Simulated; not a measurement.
# Dielectric response of Ga2O3 (0001) films

How well do thin corundum Ga2O3 (0001) films screen a perpendicular field?

Method: plane-wave DFT, PBE, built-in PAW (set soft_1); PAW set soft_1, in the first sound run; inputs show where later runs differ.

This is a report of a sequence of runs, with most program output left out.

### Step 1. The starting structure

The cell holds 15 atoms: 6 Ga and 9 O. Cell: a = 4.980 Å, b = 4.980 Å, c = 24.133 Å, α = 90.0°, β = 90.0°, γ = 120.0°. It derives from Ga2O3 (corundum Ga2O3). Vacuum lies along c.

As a file:

```cif
data_structure
_symmetry_space_group_name_H-M 'P 1'
_symmetry_Int_Tables_number 1
_cell_length_a 4.9800
_cell_length_b 4.9800
_cell_length_c 24.1330
_cell_angle_alpha 90.000
_cell_angle_beta 90.000
_cell_angle_gamma 120.000
_cell_volume 518.32
loop_
_atom_site_label
_atom_site_type_symbol
_atom_site_fract_x
_atom_site_fract_y
_atom_site_fract_z
_atom_site_occupancy
Ga1 Ga 0.66667 0.33333 0.37293 1
O2 O 0.30500 0.00000 0.40725 1
O3 O 0.00000 0.30500 0.40725 1
O4 O 0.69500 0.69500 0.40725 1
Ga5 Ga 0.33333 0.66667 0.44157 1
Ga6 Ga 0.00000 0.00000 0.46568 1
O7 O 0.02833 0.66667 0.50000 1
O8 O 0.33333 0.36167 0.50000 1
O9 O 0.63833 0.97167 0.50000 1
Ga10 Ga 0.66667 0.33333 0.53432 1
Ga11 Ga 0.33333 0.66667 0.55843 1
O12 O 0.97167 0.33333 0.59275 1
O13 O 0.66667 0.63833 0.59275 1
O14 O 0.36167 0.02833 0.59275 1
Ga15 Ga 0.00000 0.00000 0.62707 1
```

### Step 2. Relaxation, 15 atoms, units 3

The structure is relaxed first, because levels and dipoles at a surface follow the positions of the outer atoms.

input.yaml reads:

```yaml
crystal:
  lattice:
    - [4.98, 0.0, 0.0]
    - [-2.49, 4.31280651, 0.0]
    - [0.0, 0.0, 24.1330333333]
  atoms:
    - { symbol: Ga, position: [0.66666667, 0.33333333, 0.3729328127] }
    - { symbol: O, position: [0.305, 0.0, 0.4072502282] }
    - { symbol: O, position: [0.0, 0.305, 0.4072502282] }
    - { symbol: O, position: [0.695, 0.695, 0.4072502282] }
    - { symbol: Ga, position: [0.33333333, 0.66666667, 0.4415676438] }
    - { symbol: Ga, position: [0.0, 0.0, 0.4656825845] }
    - { symbol: O, position: [0.02833333, 0.66666667, 0.5] }
    - { symbol: O, position: [0.33333333, 0.36166667, 0.5] }
    - { symbol: O, position: [0.63833333, 0.97166667, 0.5] }
    - { symbol: Ga, position: [0.66666667, 0.33333333, 0.5343174155] }
    - { symbol: Ga, position: [0.33333333, 0.66666667, 0.5584323562] }
    - { symbol: O, position: [0.97166667, 0.33333333, 0.5927497718] }
    - { symbol: O, position: [0.66666667, 0.63833333, 0.5927497718] }
    - { symbol: O, position: [0.36166667, 0.02833333, 0.5927497718] }
    - { symbol: Ga, position: [0.0, 0.0, 0.6270671873] }
kpoints:
  mp_grid: { grid: [6, 6, 1] }
hamiltonian:
  xc: pbe
  pseudopotentials: { kind: paw, paw: { folder: soft_1 } }
scf:
  occupations: { method: fixed }
  convergence: { dr2_threshold: 1.0e-09 }
efield:
  axis: 3
  dipole_correction: true
  ramp_position: 0.97
  ramp_width: 0.06
relax:
  f_tol: 0.003
  max_steps: 100
output:
  eigenvalues: true
  write_potential: true
  write_density: true
  volumetric_format: npy
```

Command:

```bash
$ dft run input.yaml --threads 4 --pin off --max-ram 8192MiB --backend cpu --events-out ev --progress --plain --runs-dir out
```

The job ended after 1.7 min (4 threads of Intel Xeon Platinum 8259CL at 2.50GHz (Skylake/Cascade Lake), shared host; peak memory 1.3 GiB; 6.3 min of CPU time).

Step by step:

```tsv
step	energy less that of the first step (eV)	largest force component (eV/Å)
1	0.0000	4.4930
2	-1.7726	3.0803
3	-2.8811	1.1729
4	-3.2696	0.5515
5	-3.3334	0.2993
6	-3.3408	0.0479
7	-3.3413	0.0019
```

The run keeps the 3 symmetry operations that it works with, so distortions that break them were not tested.

The atoms that moved most (Å):

```tsv
atom	dx	dy	dz	length
Ga1	0.000	0.000	0.711	0.711
Ga15	0.000	0.000	-0.711	0.711
Ga10	0.000	0.000	0.232	0.232
Ga6	0.000	0.000	-0.232	0.232
O3	0.053	0.066	-0.072	0.112
O4	-0.084	0.013	-0.072	0.112
O2	0.031	-0.079	-0.072	0.112
O13	-0.084	-0.013	0.072	0.112
```

This step gave:

| Quantity | Value |
| --- | --- |
| gap on the k-mesh | 2.919 eV |
| dipole along the normal | 2.77e-6 e·Å |
| ionisation energy, upper face | 6.816 eV |
| electron affinity, upper face | 3.897 eV |

Running mean over 2.238 Å of the planar mean; the ramp of the sawtooth is left out. The electron's electrostatic potential energy less the highest filled level by z:

z (Å), electron's electrostatic potential energy less the highest filled level (eV) and a bar from the least value:
```
      3.0       6.82 ##############################
      3.5       6.82 ##############################
      4.0       6.82 ##############################
      4.5       6.82 ##############################
      5.0       6.82 ##############################
      5.5       6.82 ##############################
      6.0       6.81 ##############################
      6.5       6.81 ##############################
      7.0       6.79 ##############################
      7.5       6.70 ##############################
      8.0       6.23 ############################
      8.5       4.59 ######################
      9.0       1.98 ############
      9.5       0.09 #####
     10.0      -0.63 ##
     10.5      -1.01 
     11.0      -1.12 
     11.5      -0.86 #
     12.0      -0.80 #
     12.5      -0.82 #
     13.0      -1.06 
     13.5      -1.08 
     14.0      -0.76 #
     14.5      -0.17 ####
     15.0       1.32 #########
     15.5       3.94 ###################
     16.0       5.93 ###########################
     16.5       6.64 #############################
     17.0       6.78 ##############################
     17.5       6.81 ##############################
     18.0       6.81 ##############################
     18.5       6.82 ##############################
     19.0       6.82 ##############################
     19.5       6.82 ##############################
     20.0       6.82 ##############################
     20.5       6.82 ##############################
     21.0       6.82 ##############################
```

The relaxation took 7 steps and lowered the energy by 3.3 eV; the largest force on the free atoms ends at 0.0019 eV/Å.

The gap is 2.92 eV, with the valence edge 6.82 eV and the conduction edge 3.90 eV under the upper vacuum level.

### Step 3. Atoms held, 15 atoms, units 3, field 0.05 V/Å

A sawtooth potential applies the field, turning back in the middle of the vacuum. With the dipole correction the typed value is the field outside the slab. The induced dipole is small, so the SCF threshold is tight.

input.yaml reads:

```yaml
crystal:
  lattice:
    - [4.9799999995, 0.0, 0.0]
    - [-2.4899999998, 4.3128065104, 0.0]
    - [0.0, 0.0, 24.1330333333]
  atoms:
    - { symbol: Ga, position: [0.6666666667, 0.3333333333, 0.4024063388] }
    - { symbol: O, position: [0.3019678743, -0.0184263207, 0.404249006] }
    - { symbol: O, position: [0.0184263207, 0.3203941949, 0.404249006] }
    - { symbol: O, position: [0.6796058051, 0.6980321257, 0.404249006] }
    - { symbol: Ga, position: [0.3333333333, 0.6666666667, 0.4430766368] }
    - { symbol: Ga, position: [0.0, 0.0, 0.4560747288] }
    - { symbol: O, position: [0.016895279, 0.6666666431, 0.4999999912] }
    - { symbol: O, position: [0.3333333569, 0.3502286358, 0.4999999912] }
    - { symbol: O, position: [0.6497713642, 0.983104721, 0.4999999912] }
    - { symbol: Ga, position: [0.6666666667, 0.3333333333, 0.5439252773] }
    - { symbol: Ga, position: [0.3333333333, 0.6666666667, 0.5569233701] }
    - { symbol: O, position: [0.9870608558, 0.3517596501, 0.5957509905] }
    - { symbol: O, position: [0.6482403499, 0.6353012057, 0.5957509905] }
    - { symbol: O, position: [0.3646987943, 0.0129391442, 0.5957509905] }
    - { symbol: Ga, position: [0.0, 0.0, 0.5975936847] }
kpoints:
  mp_grid: { grid: [6, 6, 1] }
hamiltonian:
  xc: pbe
  pseudopotentials: { kind: paw, paw: { folder: soft_1 } }
scf:
  occupations: { method: fixed }
  convergence: { dr2_threshold: 1.0e-10 }
efield:
  axis: 3
  dipole_correction: true
  ramp_position: 0.97
  ramp_width: 0.06
  amplitude: 0.05
output:
  write_potential: true
  write_density: true
  volumetric_format: npy
```

It took 19 s on 4 threads; peak memory 1.2 GiB; 69 s of CPU time.

Numbers from this step:

| Quantity | Value |
| --- | --- |
| gap on the k-mesh | 2.918 eV |
| dipole along the normal | 0.03248 e·Å |

The dipole is 0.0325 e·Å, and the gap on the mesh 2.918 eV.

### Step 4. Atoms held, 15 atoms, units 3, field -0.05 V/Å

Changes to input.yaml since step 3:

```diff
@@ -34,3 +34,3 @@
   ramp_width: 0.06
-  amplitude: 0.05
+  amplitude: -0.05
 output:
```

Run time: 18 s. Hardware: 4 threads; peak memory 1.2 GiB.

The dipole is -0.0325 e·Å, and the gap on the mesh 2.918 eV.

### Step 5. Response with the atoms held, 15 atoms, units 3

This step: plane-wave DFT, PBE, built-in PAW (set soft_1); response to a field along the normal, atoms held; PAW set soft_1.

The two fields give this film's response with the atoms held: the electronic part.

Numbers from this step:

* equivalent conductor thickness p/(ε₀AE): 5.473 Å
* distance between the outer atoms: 4.710 Å
* thickness: 6.715 Å

Local field over the applied field, running mean. From the potentials at -0.05 and 0.05 V/Å; running mean over 2.238 Å, taken twice. Table of local field over applied field by z:

```tsv
z (Å)	local field over applied field
5.0	0.999
5.5	0.998
6.0	0.994
6.5	0.982
7.0	0.950
7.5	0.884
8.0	0.781
8.5	0.646
9.0	0.500
9.5	0.373
10.0	0.282
10.5	0.230
11.0	0.209
11.5	0.204
12.0	0.203
12.5	0.203
13.0	0.207
13.5	0.222
14.0	0.264
14.5	0.345
15.0	0.464
15.5	0.607
16.0	0.747
16.5	0.860
17.0	0.936
17.5	0.976
18.0	0.992
18.5	0.998
19.0	0.999
```

The induced electron density oscillates, so the rows of the table below give means over windows of 0.5 Å about each position, cut where the curve ends. Its maxima inside the range that stand out by 2 % of the span (Å: e/Å³ per V/Å): 8.94: 0.00401, 9.83: 0.00109, 11.47: 0.00167, 12.22: 5.2e-4, 13.71: 0.00179, 14.60: -2.5e-4. Its minima: 9.53: 2.5e-4, 10.43: -0.00179, 11.92: -5.2e-4, 12.66: -0.00167, 14.30: -0.00109, 15.19: -0.00401.

Electrons, planar mean, per unit field. Table of induced electron density by z; means over each step:

```tsv
z (Å)	induced electron density (e/Å³ per V/Å)
5.0	8.2e-7
5.5	3.0e-6
6.0	1.1e-5
6.5	3.9e-5
7.0	1.3e-4
7.5	4.0e-4
8.0	0.00115
8.5	0.00267
9.0	0.00366
9.5	0.00102
10.0	3.9e-4
10.5	-0.00145
11.0	2.1e-4
11.5	0.00120
12.0	-4.7e-5
12.5	-7.6e-4
13.0	-7.8e-4
13.5	0.00127
14.0	2.0e-4
14.5	-6.6e-4
15.0	-0.00324
15.5	-0.00314
16.0	-0.00147
16.5	-5.3e-4
17.0	-1.8e-4
17.5	-5.4e-5
18.0	-1.5e-5
18.5	-4.3e-6
19.0	-1.1e-6
```

By hand: between -0.05 and 0.05 V/Å the dipole changes by 0.06496 e·Å, a slope of 0.6496 e·Å²/V. A perfect conductor of thickness t has p = ε₀AEt, so t = 180.95 × 0.6496 / 21.478 = 5.47 Å (e/ε₀ = 180.95 V·Å, A in Å²).

The induced dipole is that of a conductor 5.47 Å thick.

### Step 6. Field on, atoms free, 15 atoms, field 0.05 V/Å

This step: plane-wave DFT, PBE, built-in PAW (set soft_1); PAW set soft_1.

Now the atoms may follow the field. A weak field makes forces of meV/Å to tens of meV/Å, so the force tolerance is set well below the usual one.

Changes to input.yaml since step 4:

```diff
@@ -34,3 +34,6 @@
   ramp_width: 0.06
-  amplitude: -0.05
+  amplitude: 0.05
+relax:
+  f_tol: 0.0006
+  max_steps: 70
 output:
```

Run time: 83 s. Hardware: 4 threads; peak memory 1.2 GiB.

The steps of the relaxation:

```tsv
step	energy less that of the first step (eV)	largest force component (eV/Å)
1	0.0000	0.0363
2	-0.0003	0.0057
3	-0.0003	0.0045
4	-0.0003	0.0039
5	-0.0002	0.0131
6	-0.0003	0.0020
7	-0.0003	0.0008
8	-0.0003	0.0084
9	-0.0003	0.0001
```

Relaxation steps 5, 8 were tried and not accepted.

The run keeps the 3 symmetry operations that it works with, so distortions that break them were not tested.

Final coordinates:

```xyz
15
Lattice="4.9800 0.0000 0.0000 -2.4900 4.3128 0.0000 0.0000 0.0000 24.1330" Properties=species:S:1:pos:R:3
Ga    2.4900    1.4376    9.7174
O     1.5493   -0.0795    9.7548
O    -0.7058    1.3815    9.7548
O     1.6465    3.0108    9.7548
Ga    0.0000    2.8752   10.6917
Ga    0.0000    0.0000   11.0068
O    -1.5758    2.8741   12.0648
O     0.7888    1.5111   12.0648
O     0.7870    4.2404   12.0648
Ga    2.4900    1.4376   13.1269
Ga    0.0000    2.8752   13.4388
O     4.0401    1.5170   14.3761
O     1.6462    2.7403   14.3761
O     1.7837    0.0555   14.3761
Ga    0.0000    0.0000   14.4289
```

Numbers from this step:

```yaml
dipole_along_the_normal: 0.04387 e·Å
```

The relaxation took 9 steps and lowered the energy by 2.9e-4 eV; the largest force on the free atoms ends at 1.1e-4 eV/Å.

The dipole is 0.0439 e·Å, and the gap on the mesh 2.918 eV.

### Step 7. Relaxing in the field, 15 atoms, field -0.05 V/Å

The opposite sign, again from the field-free geometry; the difference of the two cancels what relaxes without a field.

Changes to input.yaml since step 6:

```diff
@@ -34,3 +34,3 @@
   ramp_width: 0.06
-  amplitude: 0.05
+  amplitude: -0.05
 relax:
```

Elapsed: 85 s, on 4 threads; peak memory 1.2 GiB.

The steps of the relaxation:

```tsv
step	energy less that of the first step (eV)	largest force component (eV/Å)
1	0.0000	0.0363
2	-0.0003	0.0057
3	-0.0003	0.0045
4	-0.0003	0.0039
5	-0.0002	0.0128
6	-0.0003	0.0019
7	-0.0003	0.0008
8	-0.0003	0.0084
9	-0.0003	0.0001
```

Relaxation steps 5, 8 were tried and not accepted.

Forces are held to the 3 operations that the run works with; a distortion that breaks them can't arise in this run.

The relaxed structure:

```cif
data_structure
_symmetry_space_group_name_H-M 'P 1'
_symmetry_Int_Tables_number 1
_cell_length_a 4.9800
_cell_length_b 4.9800
_cell_length_c 24.1330
_cell_angle_alpha 90.000
_cell_angle_beta 90.000
_cell_angle_gamma 120.000
_cell_volume 518.32
loop_
_atom_site_label
_atom_site_type_symbol
_atom_site_fract_x
_atom_site_fract_y
_atom_site_fract_z
_atom_site_occupancy
Ga1 Ga 0.66667 0.33333 0.40211 1
O2 O 0.30206 0.98160 0.40430 1
O3 O 0.01840 0.32046 0.40430 1
O4 O 0.67954 0.69794 0.40430 1
Ga5 Ga 0.33333 0.66667 0.44314 1
Ga6 Ga 0.00000 0.00000 0.45606 1
O7 O 0.01703 0.66692 0.50007 1
O8 O 0.33308 0.35011 0.50007 1
O9 O 0.64989 0.98297 0.50007 1
Ga10 Ga 0.66667 0.33333 0.54391 1
Ga11 Ga 0.33333 0.66667 0.55697 1
O12 O 0.98699 0.35176 0.59579 1
O13 O 0.64824 0.63523 0.59579 1
O14 O 0.36477 0.01301 0.59579 1
Ga15 Ga 0.00000 0.00000 0.59734 1
```

The relaxation took 9 steps and lowered the energy by 2.9e-4 eV; the largest force on the free atoms ends at 1.1e-4 eV/Å.

The dipole is -0.0439 e·Å, and the gap on the mesh 2.918 eV.

### Step 8. Response with the atoms relaxed, 15 atoms, units 3

This step: plane-wave DFT, PBE, built-in PAW (set soft_1); response to a field along the normal, atoms relaxed; PAW set soft_1.

The two relaxed runs give the static response.

Numbers from this step:

| Item | Value |
| --- | --- |
| equivalent conductor thickness p/(ε₀AE) | 7.392 Å |
| distance between the outer atoms | 4.711 Å |

Local field over the applied field, running mean. From the potentials at -0.05 and 0.05 V/Å; running mean over 2.238 Å, taken twice. The local field over applied field by z:

z (Å), local field over applied field and a bar from the least value:
```
      5.0      1.000 ##############################
      5.5      0.999 ##############################
      6.0      0.998 ##############################
      6.5      0.997 ##############################
      7.0      0.936 ############################
      7.5      0.771 ########################
      8.0      0.656 ####################
      8.5      0.440 ##############
      9.0      0.166 #######
      9.5      0.094 #####
     10.0      0.002 ##
     10.5     -0.076 
     11.0      0.050 ####
     11.5      0.141 ######
     12.0      0.107 #####
     12.5      0.138 ######
     13.0      0.087 #####
     13.5     -0.052 #
     14.0     -0.039 #
     14.5      0.084 ####
     15.0      0.125 ######
     15.5      0.363 ############
     16.0      0.615 ###################
     16.5      0.736 #######################
     17.0      0.892 ###########################
     17.5      0.995 ##############################
     18.0      0.997 ##############################
     18.5      0.999 ##############################
     19.0      1.000 ##############################
```

The induced dipole is that of a conductor 7.39 Å thick.

### Step 9. Relaxation, 20 atoms, units 4

This step: plane-wave DFT, PBE, built-in PAW (set soft_1); PAW set soft_1.

System of this step: Ga2O3 (0001), 4 units. The cell holds 20 atoms: 8 Ga and 12 O. Cell: a = 4.980 Å, b = 4.980 Å, c = 26.371 Å, α = 90.0°, β = 90.0°, γ = 120.0°. It derives from Ga2O3 (corundum Ga2O3). Vacuum lies along c.

The next thickness, treated alike, so that differences show the interior and the faces cancel.

input.yaml reads:

```yaml
crystal:
  lattice:
    - [4.98, 0.0, 0.0]
    - [-2.49, 4.31280651, 0.0]
    - [0.0, 0.0, 26.3713666667]
  atoms:
    - { symbol: Ga, position: [0.66666667, 0.33333333, 0.341279241] }
    - { symbol: O, position: [0.305, 0.0, 0.3726838832] }
    - { symbol: O, position: [0.0, 0.305, 0.3726838832] }
    - { symbol: O, position: [0.695, 0.695, 0.3726838832] }
    - { symbol: Ga, position: [0.33333333, 0.66666667, 0.4040885253] }
    - { symbol: Ga, position: [0.0, 0.0, 0.4261566522] }
    - { symbol: O, position: [0.02833333, 0.66666667, 0.4575612944] }
    - { symbol: O, position: [0.33333333, 0.36166667, 0.4575612944] }
    - { symbol: O, position: [0.63833333, 0.97166667, 0.4575612944] }
    - { symbol: Ga, position: [0.66666667, 0.33333333, 0.4889659365] }
    - { symbol: Ga, position: [0.33333333, 0.66666667, 0.5110340635] }
    - { symbol: O, position: [0.97166667, 0.33333333, 0.5424387056] }
    - { symbol: O, position: [0.66666667, 0.63833333, 0.5424387056] }
    - { symbol: O, position: [0.36166667, 0.02833333, 0.5424387056] }
    - { symbol: Ga, position: [0.0, 0.0, 0.5738433478] }
    - { symbol: Ga, position: [0.66666667, 0.33333333, 0.5959114747] }
    - { symbol: O, position: [0.695, 0.0, 0.6273161168] }
    - { symbol: O, position: [0.0, 0.695, 0.6273161168] }
    - { symbol: O, position: [0.305, 0.305, 0.6273161168] }
    - { symbol: Ga, position: [0.33333333, 0.66666667, 0.658720759] }
kpoints:
  mp_grid: { grid: [6, 6, 1] }
hamiltonian:
  xc: pbe
  pseudopotentials: { kind: paw, paw: { folder: soft_1 } }
scf:
  occupations: { method: fixed }
  convergence: { dr2_threshold: 1.0e-09 }
efield:
  axis: 3
  dipole_correction: true
  ramp_position: 0.97
  ramp_width: 0.06
relax:
  f_tol: 0.003
  max_steps: 100
output:
  eigenvalues: true
  write_potential: true
  write_density: true
  volumetric_format: npy
  elf: true
```

Elapsed: 2.9 min, on 4 threads; peak memory 1.6 GiB.

Relaxation path:

```tsv
step	energy less that of the first step (eV)	largest force component (eV/Å)
1	0.0000	4.6263
2	-1.8455	2.9531
3	-2.9048	1.0118
4	-3.1806	0.4828
5	-3.2026	0.1164
6	-3.2053	0.0683
7	-3.2059	0.0057
8	-3.2059	0.0029
```

Forces are held to the 3 operations that the run works with; a distortion that breaks them can't arise in this run.

The atoms that moved most (Å):

```tsv
atom	dx	dy	dz	length
Ga20	0.000	0.000	-0.618	0.618
Ga1	0.000	0.000	0.618	0.618
Ga6	0.000	0.000	-0.225	0.225
Ga15	0.000	0.000	0.225	0.225
O19	0.073	-0.017	0.111	0.134
O18	-0.051	-0.055	0.111	0.134
O17	-0.022	0.072	0.111	0.134
O2	0.022	-0.072	-0.111	0.134
```

The relaxation took 8 steps and lowered the energy by 3.2 eV; the largest force on the free atoms ends at 0.0029 eV/Å.

The gap is 2.74 eV, with the valence edge 6.64 eV and the conduction edge 3.90 eV under the upper vacuum level.

[end of part 1 of 3]

[Logs are printed without paths, hosts, clocks, repeated set-up lines and the standing remarks that a program may print on its own settings, such as how far it seeks lower states.]

[Hosts, paths, dates, database ids (printed as entryN), source tags and the programs' standing remarks are cut or masked in the printed files.]

[Maps of the electrostatic potential energy from the program leave out the sawtooth potential of an applied field or a dipole correction, so their vacuum need not be flat; planar profiles and work functions include it.]
